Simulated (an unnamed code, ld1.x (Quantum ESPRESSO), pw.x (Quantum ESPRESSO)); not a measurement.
From atom to crystal: TM potential for calcium (Ca)

```
Element                 : calcium
Generator               : ld1.x (Quantum ESPRESSO) 7.5
Type                    : norm-conserving Troullier–Martins (Kleinman–Bylander form)
Functional              : LDA (PW92)
Relativity              : scalar-relativistic
Frozen core             : [Ar]
Valence charge          : 2
Reference configuration : 3d0 4s2 4p0
Partial waves           : 4s (bound): rc 2.75 bohr; 4p (bound, empty): rc 3.70 bohr; 3d (bound, empty): rc 2.00 bohr; 4f channel at -0.1 Ry: rc 2.85 bohr
Local potential         : all-electron potential smoothed inside 2.85 bohr (lloc = -1)
Core correction         : Bessel-smoothed model core, default radius (core density twice the valence density)
```

Atomic tests: cutoffs needed: 6 Ry and 10 Ry (the cutoffs (Ry, on a coarse ladder) from which the occupation-weighted sum of valence levels, in a spherical-Bessel basis at the reference potential, stays within 10 and 1 mRy of its value at 400 Ry) The cutoffs count occupied waves only; the empty 3d level needs 40 Ry at the loose tolerance.; ghost test: no extra level below or beside the all-electron valence levels (s, p, d, f tested) (spherical-Bessel basis up to 400 Ry, 20 bohr box); largest excitation error: -184 meV (all-electron minus pseudo) for 3d1 4s0 4p0, out of 7 test configurations.

Crystal test: fcc Ca in pw.x 7.5, no spin, 11³ k-points, Fermi–Dirac smearing 0.01 Ry, cutoffs 50/200 Ry. The reference is all-electron LAPW (unnamed code) with the same functional, mesh and smearing; V0 and B0 come from Birch–Murnaghan fits to the pressures at five volumes. Errors are pseudo minus all-electron; Δ is the rms difference of the E(V) curves that follow from these fits, minima aligned, over ±6 % about the mean V0. Mesh and smearing are coarse, so the numbers serve the comparison and aren't converged zero-temperature values; the lattice is a test structure that the element need not adopt.

All-electron: a0 = 5.345 Å (V0 = 38.17 Å³/atom), B0 = 19.5 GPa.

**Question.** How far does the potential miss the all-electron equation of state?

**Answer.** mean pressure error (GPa): -0.32; a0 (Å): 5.316; a0 error (%): -0.54; B0 error (%): +5.8; Δ (meV/atom): 2.7. This is a poor potential for the solid. The logarithmic derivative shows an extra or strongly shifted pseudo pole above the reference energy (s near 0.87 Ry).

```
V (Å³/atom)  P all-electron (GPa)  P pseudo (GPa)
     36.278                  1.07            0.75
     37.232                  0.50            0.18
     38.187                 -0.01           -0.34
     39.142                 -0.47           -0.80
     40.096                 -0.89           -1.21
```

**Question.** At the middle volume, how do free energy and pressure move when the wave cutoff is lowered (ecutrho kept at four times it)?

**Answer.**

```tsv
cutoff (Ry)	shift of F (meV/atom)	shift of P (GPa)
22	+366.0	+0.10
30	+140.9	-1.16
40	+17.9	-0.37
```

The run at the middle volume (56 k-points, 7 iterations) took about 10 s on one core of a shared host (Neoverse-V1, 32 threads, 247 GiB, load 46).
